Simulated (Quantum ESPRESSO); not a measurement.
W2C, 6 atoms in the cell. The structure is cubic, space group Fd-3m (No. 227). Conventional cell: a = 7.212 Å, b = 7.212 Å, c = 7.212 Å, α = 90.00°, β = 90.00°, γ = 90.00°. Around W (site symmetry -3m) lie 6 W at 2.55 Å. Around C (site symmetry -43m) lie 12 W at 2.99 Å and 4 C at 3.12 Å. The cell was built by a generator and needn't be a form met in nature.

```yaml
Program: Quantum ESPRESSO 7.5
Task: single point
Functional: PBE
Potentials_or_basis: SSSP 1.3 efficiency PBE
Cutoff: 748 eV
Density_cutoff: 5987 eV
k_mesh: 7 × 7 × 7
Occupations: fermi-dirac, width 0.05 eV
Spin: no spin polarisation
Mixing_beta: 0.5
Most_SCF_iterations: 120
SCF_threshold: 1.2e-09 Ry
```

Potentials or basis: SSSP 1.3 efficiency PBE.

Command:

```console
$ OMP_NUM_THREADS=1 pw.x -in pw.in > pw.out
```

Hardware: 1 thread of Intel(R) Xeon(R) Platinum 8488C (Sapphire Rapids) (shared host).

**Question.** Estimate the wall time of this run.

**Answer.** Wall time 100 s on 1 thread of Intel(R) Xeon(R) Platinum 8488C (Sapphire Rapids), on a shared host, peak memory 0.74 GiB. Counts: scf iterations 11, k pools 1, bands 43, k points 20, g dense 98549.
